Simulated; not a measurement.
input.yaml

```yaml
crystal:
  lattice:
    - [1.653834659, -5.4984059606, 0.0]
    - [1.653834659, 5.4984059606, 0.0]
    - [0.0, 0.0, 4.5468944061]
  atoms:
    - { symbol: P, position: [0.0955109276, 0.9044890724, 0.9118095445] }
    - { symbol: P, position: [0.5955109276, 0.4044890724, 0.5881904555] }
    - { symbol: P, position: [0.9044890724, 0.0955109276, 0.0881904555] }
    - { symbol: P, position: [0.4044890724, 0.5955109276, 0.4118095445] }
hamiltonian:
  xc: r2scan
  pseudopotentials:
    kind: paw
    paw:
      P: "pseudopotentials/P.paw"
basis:
  ecutwfc: 600
  fft_grid_basis: typed
kpoints:
  mp_grid: { grid: [10, 10, 7], shift: [0, 0, 0] }
magnetization:
  spin_polarized: false
scf:
  occupations: { method: fermi_dirac, width: 0.05 }
  lower_state_search: "off"
output:
  stress: true
```

Terminal output

```
Engine: dft, x86_64-unknown-linux-gnu
Pseudopotentials: kind: paw
Pseudopotential: P, paw, valence charge 5, recommended cutoff 500 eV (meta_gga) 
Functional definition: r2SCAN
  parameter k0 = 0.174
  parameter k1 = 0.065
  parameter a1 = 4.9479
  exchange = r2scan_x(k0 = k0, k1 = k1, a1 = a1)
  correlation = r2scan_c
Crystal: 4 atoms, lattice volume = 82.694 Å³
Basis set: ecut = 600 eV, 2757 PW (Γ), exchange–correlation on 192×192×160 points (64 copies of the dense FFT grid, shifted against one another)
Bands: 14, of which v1, the nominal top of the filled ones, is band 10 counted from 1 (9 counted from 0)
Symmetry: 8 space group operations
Space group: Cmce (ITA 64), of the structure as read, at distance tolerance 4.4e-5 Å
k-points: 124 of 700
Non-local potential: P, projectors of the file, l = 0: 2, l = 1: 2, l = 2: 2
PAW form: soft (Blöchl's): semilocal exchange-correlation on the pseudo side does not see the compensation charge
PAW frozen core: P, regenerated for the run's functional (the file was generated under x = pbe(κ = 0.804, μ = 0.2195149727645171), c = pbe(β = 0.06672455060314922))
PAW one-centre angular grid: P, 302 points (default); XC on 160 Gauss nodes
Initial density: superposition of atomic densities (neutral atoms: chi_scale 0, normalization atom), corrected by the library's trained network
Initial wavefunctions: pseudopotential atomic-orbital guess
Functional: x = r2scan, c = r2scan; τ floored in thin density (d = 2e-4 eV/Å³)
SCF iter   1: F=-3036.650866 eV  HF=-3036.629999 eV  |F-HF|=2.09e-2  |Δ(HF+E_count)|=         —  Δρ=4.63e-3  dr2=2.14e-2  dr2_τ=3.24e-2  ethr=1.77e-3  ⟨swp⟩=7.6  Hψ=13528  notcnv=0
SCF iter   2: F=-3036.658018 eV  HF=-3036.659033 eV  |F-HF|=1.01e-3  |Δ(HF+E_count)|=   2.90e-2  Δρ=2.24e-3  dr2=3.39e-3  dr2_τ=1.42e-4  ethr=1.07e-4  ⟨swp⟩=3.3  Hψ=5233  notcnv=0
SCF iter   3: F=-3036.658733 eV  HF=-3036.658920 eV  |F-HF|=1.87e-4  |Δ(HF+E_count)|=   1.13e-4  Δρ=1.08e-3  dr2=7.53e-4  dr2_τ=2.60e-5  ethr=1.69e-5  ⟨swp⟩=2.0  Hψ=3103  notcnv=0
SCF iter   4: F=-3036.658931 eV  HF=-3036.658925 eV  |F-HF|=5.58e-6  |Δ(HF+E_count)|=   5.16e-6  Δρ=2.58e-4  dr2=4.01e-5  dr2_τ=1.93e-6  ethr=3.77e-6  ⟨swp⟩=2.0  Hψ=3101  notcnv=0
SCF iter   5: F=-3036.658950 eV  HF=-3036.658949 eV  |F-HF|=7.42e-7  |Δ(HF+E_count)|=   2.38e-5  Δρ=4.94e-5  dr2=1.53e-6  dr2_τ=6.02e-8  ethr=2.01e-7  ⟨swp⟩=2.8  Hψ=3568  notcnv=0
SCF iter   6: F=-3036.658950 eV  HF=-3036.658950 eV  |F-HF|=2.14e-8  |Δ(HF+E_count)|=   9.85e-7  Δρ=6.89e-6  dr2=2.88e-8  dr2_τ=1.11e-9  ethr=5.00e-10  ⟨swp⟩=4.2  Hψ=8603  notcnv=0
SCF 1 converged in 6 iterations: F = -3036.658950 eV  dr2 = 2.88e-8
SCF converged after 6 iterations
Free energy (F): -3036.658950 eV
Harris-Foulkes:  -3036.658950 eV  (|F-HF|=2.14e-8)
Internal energy: -3036.658828 eV  (E = F + TS)
E sigma→0 (E₀):  -3036.658889 eV
Entropy (-TS):   -0.000122 eV (-0.030 meV/atom)
Fermi energy:    6.775645 eV
--- Per-component energies (eV) ---
  E_band       = -9.572861
  E_kinetic    = 279.223158
  E_local      = -343.314700  (includes V_loc(G=0)·N_el)
  E_nonlocal   = 133.164795
  E_hartree    = 100.037799
  E_xc         = -232.561449
  E_vxc        = -259.444884  (∫ρ·V_xc dr)
  E_paw        = -2303.036359  (= ΣΔE_a)
  E_vpaw       = -31.344309  (= ΣTr[D̂ρ^β])
  E_aug_tail   = 0.000000  (compensation charges beyond the density's cutoff)
  E_vtau       = 12.069277  (kinetic-family band-sum trace: ∫τ·v_τ [+ j·A + Jᵃ·Aᵃ] dr)
  E_ewald      = -669.808703
  E_core_change = -0.363369  (= ΣΔE_core)
  E_smearing   = -0.000122  (= −TS)
  E_closure    = -0.000000  (closes the sum)
  Σ components = -3036.658950   (vs F -3036.658950, Δ=0.00e0)
--- Stress (GPa, compression-positive) ---
       -0.411608       0.000000       0.000000
        0.000000       0.222191       0.000000
        0.000000       0.000000      -0.010623
  P = ⅓ Tr σ = -0.0667 GPa (-0.667 kbar)
```

Launched by

```sh
dft run input.yaml --threads 2 --pin off --max-ram 5120MiB --backend cpu --events-out ev --progress --plain --runs-dir out
```

On 2 threads of Intel(R) Xeon(R) Platinum 8488C (Sapphire Rapids) (shared host) this took about 9.1 s of wall time and 18 s of CPU time, with 0.94 GiB at the peak.
